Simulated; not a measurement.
## TaNO at a changed volume — coordination and Ta-181 quadrupole coupling

Cell: a COD entry, relaxed with PBE at fixed cell and then changed (volume scaled by 1.04, ions relaxed).

```
Ta N O
1.0
     6.57855   -1.97105    0.00000
     6.57855    1.97105    0.00000
    -2.03912    0.00000    6.50164
Ta N O
4 4 4
Direct
  0.60349 0.60349 0.21062
  0.39651 0.39651 0.78938
  0.31143 0.31143 0.19275
  0.68857 0.68857 0.80725
  0.75846 0.75846 0.14651
  0.24154 0.24154 0.85349
  0.44596 0.44596 0.13762
  0.55404 0.55404 0.86238
  0.13229 0.13229 0.21063
  0.86771 0.86771 0.78937
  0.35783 0.35783 0.49207
  0.64217 0.64217 0.50793
```

Sites (sets of like atoms) are named by element and the number of their first atom in this list.

Method: Kohn–Sham DFT, PBE, plane waves and PAW, scalar-relativistic, 420 eV cutoff, Γ-centred 8×8×5 k-points, Fermi–Dirac smearing 0.02 eV.

Q(Ta-181) = 3170 mb.

(1) Rank these Ta sites by |C_Q|, smallest first.
A. Ta3: 4 N at 1.92–2.22 Å, 2 O at 1.95–2.40 Å
B. Ta1: 3 O at 1.94–2.01 Å, 3 N at 1.98–2.26 Å

Results:

(1) B (480 MHz, η = 0.93), A (1004 MHz, η = 0.50).

Like point charges on the first shell alone (each adding as 1/d³) would give the same order.

Without spin–orbit coupling the gradients at and beside Ta can be off by some per cent, at some sites by more. With these PAW files V_zz is typically within 2 to 3 % of all-electron values, but misses above 10 % occur on Ta. At this changed cell the PBE pressure is -5 GPa.

The run behind this (12 atoms in its input) took 38 s of wall time on 4 threads of Intel Xeon 6975P-C (Granite Rapids), with a peak memory of 1.2 GiB. Launch command: `dft run input.yaml --threads 4 --pin off --max-ram 8192MiB --backend cpu --events-out ev --progress --plain --runs-dir out`. The host was shared, and the program was a development build.
